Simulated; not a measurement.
# Equation of state of hafnium, dhcp

These are results of an electronic-structure code, DFT, LDA (PW92), plane waves (420 eV) with PAW, scalar-relativistic, not measurements. The PAW files were generated under PBE, with cores re-solved for the functional.

The cell is scaled uniformly from the relaxed one, with fractional coordinates and shape fixed. Energies are extrapolated to zero smearing, pressures are those at the given smearing. Magnetic state: spin not included.

```tsv
V (Å³/atom)	E − E₀ (meV/atom)	P (GPa)
18.395	130.7	18.41
19.231	54.8	11.21
20.067	13.1	5.19
20.904	0.0	0.12
21.740	11.2	-4.17
22.576	42.9	-7.80
23.412	92.1	-10.86
```

**Question.** Fit a third-order Birch-Murnaghan equation.

**Answer.** V₀ = 20.91 Å³/atom, B₀ = 116 GPa, B₀′ = 3.2.

Timing: 7 timed runs behind this (inputs of 4 atoms) took 5.5 to 9.5 s of wall time each (median 6.7 s), on 2 threads of Intel Xeon Platinum 8488C (Sapphire Rapids). The hosts were shared with other jobs. The program was a development build.
